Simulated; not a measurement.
# YbB₂ (AlB2-type structure)

The computed numbers are results of PBE, scalar-relativistic (no spin polarisation) in a plane-wave PAW code at 420 eV, Γ-centred 8×8×6 mesh, 0.05 eV Gaussian smearing; PAW files: the program's generated set soft_2.

```xyz
6
Lattice="3.2294 0.0000 0.0000 -3.2294 5.5935 0.0000 0.0000 0.0000 3.8463" Properties=species:S:1:pos:R:3 pbc="T T T"
Yb    0.0000    0.0000    0.0000
B     0.0000    1.8645    1.9232
B     1.6147    0.9323    1.9232
Yb   -1.6147    2.7968    0.0000
B    -1.6147    4.6613    1.9232
B     0.0000    3.7290    1.9232
```

The start was a prototype's sites filled with these elements; the Crystallography Open Database holds the compound in this structure.

The cell above (space group P6/mmm at a tolerance of 0.05 Å) comes from a relaxation within its symmetry on a finer mesh. All atoms were then moved at random (spread 0.15 Å) and the cell was relaxed without symmetry.

Problem. Does the structure survive?

Solution. It returns: the energy ends within 0.1 meV/atom of the undisturbed cell and space group P6/mmm is found again (tolerance 0.05 Å). The test covers only distortions that fit this cell.

step (a selection, trial steps included), E − E(end) (meV/atom) and a bar:
```
        1      357.5 ##############################
        2      101.8 #########
        3       14.1 #
        4        1.7 
        5        0.0 
        6        0.0 
        7        0.0
```

Without a U the 4f levels of Yb lie too near the Fermi level, so their share of the states there, and what hangs on it, is overstated. No spin–orbit coupling, a notable omission for heavy elements. Spin polarisation wasn't allowed in this run, so with an open shell this may not be the ground state. The k-mesh is coarse, so small energy differences aren't converged.

Wall time of the runs with 6 atoms in the input, where recorded: PBE single point, 6.9 s; PBE cell relaxation, 3.6 min. They ran on 2 threads of Arm Neoverse V2. Launch command: `dft run input.yaml --threads 2 --pin off --max-ram 2662MiB --backend cpu --events-out ev --progress --plain --runs-dir out`. Each time covers all that its run computed. The hosts were shared with other jobs. The program was a development build.
